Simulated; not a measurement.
```
CELL_PARAMETERS angstrom
0.00000 2.18364 2.18364
2.18364 0.00000 2.18364
2.18364 2.18364 0.00000
ATOMIC_POSITIONS crystal
O 0.00000 0.00000 0.00000
Li 0.25000 0.25000 0.25000
Li 0.75000 0.75000 0.75000
```

RPA correlation and exact exchange on PBE orbitals, norm-conserving pseudopotentials; 4×4×4 mesh, wave cutoff 1240 eV, correlation extrapolated to infinite response cutoff from cutoffs up to 280 eV, 12 electrons, all correlated, 143 empty bands, long-wavelength term: optical limit, core-valence exchange-correlation kept as a semilocal term. The band count ends below the top response cutoff.

The cell is then scaled evenly to 1.128 times this volume.

Energy change of the cell: PBE -0.184 eV (mean pressure +11.1 GPa); the Hartree-Fock expression on these orbitals -0.128 eV (mean pressure +7.7 GPa).

**Question.** What change follows for RPA correlation and the RPA total?

**Answer.** RPA correlation: -0.019 eV (mean pressure +1.2 GPa). The RPA total: -0.147 eV (mean pressure +8.9 GPa).

With norm-conserving pseudopotentials the core–valence exchange is only approximate, which can shift gaps by tenths of an eV and RPA lattice constants by most of a per cent. This ran on a trial build of the method. The cell is a model at fixed atoms and needn't be the relaxed known crystal. The correlation step scatters with the plane-wave count, here by about 0.01 eV. The mesh is coarse, so these steps aren't converged.
